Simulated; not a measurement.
Al₈C₃N₄: reading a single point

```
CELL_PARAMETERS angstrom
5.24264 -0.24858 0.25493
0.03882 6.13047 -0.04584
-0.16735 -0.04514 5.53462
ATOMIC_POSITIONS crystal
Al 0.99918 0.38494 0.93154
Al 0.98820 0.93859 0.22273
C 0.32535 0.22098 0.10894
Al 0.15130 0.86792 0.78827
Al 0.56388 0.55466 0.00460
N 0.09076 0.56722 0.30920
Al 0.79808 0.62124 0.59922
C 0.56092 0.30383 0.69504
Al 0.16942 0.21898 0.53283
N 0.51805 0.00925 0.93121
Al 0.52304 0.94121 0.48774
N 0.43975 0.59239 0.38735
C 0.81902 0.08746 0.74323
N 0.29874 0.53989 0.69528
Al 0.73623 0.28978 0.31346
```

Method: PBE, no spin polarisation; PAW, plane waves to 420 eV, 4×3×3 (shifted by 0.5, 0.5, 0 steps) mesh, fermi-dirac occupations (width 0.1 eV), atoms fixed.

- Stress: The pressure is -4.4 GPa (compression positive), so with the atoms held at these fractions the cell would first shrink; the forces are large, so a full relaxation may end otherwise. The principal stresses -12.7, -5.1, 4.5 GPa differ, so its shape would change too.
- Contacts: N–N at 1.87 Å: least valence density 0.71 e/Å³ and ELF 0.45 there. N–C at 1.93 Å: least valence density 0.64 e/Å³ and ELF 0.55 there. C–C at 1.96 Å: least valence density 0.62 e/Å³ and ELF 0.62 there. Both are smooth PAW fields, read partly inside the augmentation spheres.
- Formation energy: 1.24 eV an atom against the elements' usual phases (free molecules for gases, crystals otherwise, with no correction for O₂ or N₂), so at this geometry it isn't bound against them. Relaxing would lower it.
- At the Fermi level: It is a metal, with about 6.3 states/eV a cell as the mean within 0.25 eV of the Fermi level, mostly N p (34 %), Al p (25 %) and C p (21 %).
- Forces: The largest is on C8: 3.12 eV/Å, components (2.52, -1.27, -1.34). It makes 40° with the line to a nearest neighbour, C13 at 1.96 Å, pointing towards it.

Origin: a disordered cell, so it need not be a known compound. Caveats: many states at the Fermi level without spin polarisation, so a magnetic state may lie lower; the k mesh is coarse if the cell is a metal; atoms or cell far from equilibrium.

Timing: the run behind this (15 atoms in its input) needed 3.1 min (wall time) on 2 threads (processor not recorded). The program was a development build.
